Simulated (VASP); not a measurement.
Wanted: the native input for a VASP 6.6.1 run.

```yaml
Task: single point
Functional: LDA
Potentials_or_basis: VASP PAW LDA potentials, release 64 (Co)
Cutoff: 520 eV
k_mesh: 16 × 16 × 16
Occupations: fermi-dirac, width 0.1 eV
Spin: no spin polarisation
Dipole_correction: no
Further_INCAR_settings: ALGO = Normal; EDIFF = 1e-07; NBANDS = 10
```

The structure of Co lies in POSCAR:

```
Co
1.0
    2.2247716226      0.0000000000      0.0000000000
    0.0000000000      2.2247716226      0.0000000000
    0.0000000000      0.0000000000      2.2247716226
Co
1
Direct
    0.0000000000      0.0000000000      0.0000000000
```

This isn't the form of Co at room conditions, which is hcp.

One way to write it, as run:

INCAR

```
SYSTEM = Co
PREC = Accurate
ENCUT = 520
EDIFF = 1E-7
ISMEAR = -1
SIGMA = 0.1
LREAL = .False.
LASPH = .True.
NELM = 80
ALGO = Normal
ISIF = 2
LWAVE = .False.
LCHARG = .False.
GGA = CA
NBANDS = 10
```

KPOINTS

```
Automatic mesh
0
Gamma
  16 16 16
  0 0 0
```

Potentials or basis: VASP PAW LDA potentials, release 64 (Co).

Command:

```bash
$ cat potpaw_LDA.64/Co/POTCAR > POTCAR
$ mpirun -np 1 vasp_std > vasp.out
```

Results of the run:

```yaml
Pressure: -0.9 GPa
Band_gap_on_the_k_mesh: none (metal or under the smearing width)
```

Caveat: the run has no spin polarisation.

Wall time 8.8 s on 1 thread of Intel(R) Xeon(R) Platinum 8559C (Emerald Rapids) (shared host), peak memory 0.12 GiB.
